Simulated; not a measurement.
Computed with DFT PBE, scalar-relativistic, plane waves, PAW. All cells share a 420 eV cutoff and Γ-centred k meshes spaced at most about 0.3 Å⁻¹ (about 0.25 or finer for metals, 2π included). No spin polarisation.

All energies are static (0 K, no zero-point motion).

Two forms of BiP were relaxed alike.

A.

```
CELL_PARAMETERS angstrom
2.79392 -5.66017 0.00000
2.79392 5.66017 0.00000
0.00000 0.00000 3.32467
ATOMIC_POSITIONS crystal
Bi 0.86627 0.13373 0.75000
Bi 0.13373 0.86627 0.25000
P 0.56584 0.43416 0.25000
P 0.43416 0.56584 0.75000
```

B.

```
CELL_PARAMETERS angstrom
3.93289 0.00000 0.00000
0.00000 3.93289 0.00000
0.00000 0.00000 7.79902
ATOMIC_POSITIONS crystal
Bi 0.00000 0.50000 0.00000
Bi 0.50000 0.00000 0.50000
P 0.50000 0.50000 0.25000
P 0.50000 0.50000 0.75000
```

Question: Which form is favoured at zero pressure, and by what margin per atom?

Answer: A is lower, by 0.38 eV/atom. A has space group Cmcm (No. 63), 26.3 Å³/atom and no gap on its mesh; B has space group P4_2/mmc (No. 131), 30.2 Å³/atom and no gap. Counting P atoms around Bi (those within 1.25 times the shortest such distance or 1.15 times the sum of covalent radii), A has Bi 2 and B has Bi 4. A holds P–P chains (shortest 2.23 Å); in B the shortest P–P distance is 3.90 Å. Even the lower one lies +0.08 eV/atom against the reference forms of the elements (uncorrected), so neither is stable at this level. In A, Bi is surrounded by 2 P at 2.90 Å and 4 Bi at 3.32–3.45 Å; P has 2 P at 2.23 Å and 2 Bi at 2.90 Å. In B, around Bi lie 4 P at 2.77 Å; around P lie 4 Bi at 2.77 Å. Both come from invented guesses.

No dispersion correction is applied, so the spacing and binding between layers, chains or molecules are poorly described (Cmcm), and this can change margins and order among such cells. These runs have no spin–orbit coupling, which can matter for Bi. The zero gap of P4_2/mmc may come from the functional, which often closes small gaps. Cells relaxed within their symmetry can be saddle points.
